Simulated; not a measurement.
A crystal relaxed with r2SCAN+rVV10 in a PAW code has space group P-6m2 (No. 187) and a = 3.171 Å, c = 12.464 Å.

| atom | site | x | y | z |
| --- | --- | --- | --- | --- |
| Mo | 1d | 0.3333 | 0.6667 | 0.5000 |
| W | 1e | 0.6667 | 0.3333 | 0.0000 |
| Xx | 2h | 0.3333 | 0.6667 | 0.8747 |
| Xx | 2i | 0.6667 | 0.3333 | 0.6249 |

The r2SCAN gap is indirect, 0.99 eV (Γ to K), below the direct gap of 1.58 eV at K. The HSE06 gap is indirect, 1.37 eV (Γ to K), below the direct gap of 1.91 eV at K. With PBE the valence top lies at Γ and the conduction bottom at K, 0.94 eV higher; the smallest vertical gap, at K, is 1.48 eV. Meshes: r2SCAN 12×12×2, HSE06 6×6×2, PBE 12×12×2. r2SCAN's ε∞ is 14.0 along x and y, 5.6 along z.

**Question.** Which element is Xx?
A. Se
B. O
C. S
D. Te

**Answer.** C. Xx is S: a 6-atom cell of MoWS4 built on the 2H bulk structure (relaxed group P-6m2). Mo has 6 S at 2.40 Å; W has 6 S at 2.41 Å; S has 3 W at 2.41 Å; S has 3 Mo at 2.40 Å.

These are computed values for a spin-unpolarised cell that may be hypothetical; none is a measurement.

No spin-orbit coupling is included; it can move band edges with weight on the heavy atoms by tenths of an eV.

The meshes of the hybrids are coarse, so their gaps aren't converged to the digits shown.

For a response run the program warns that the ground state's bands aren't all converged, so ε∞ carries an extra error.

Time and hardware: 7 timed runs behind this (inputs of 6 atoms) needed 11 to 90 s of wall time each (median 28 s), on 2 threads of AMD EPYC 7R13 (Zen 3), plus one NVIDIA H100 GPU for 3 of the runs. Among them: PBE band structure, 11 s on 2 threads; r2SCAN+rVV10 relaxation, 90 s on 2 threads. The times give a sense of scale, and aren't a controlled comparison. The hosts were shared with other jobs. The program was a development build.
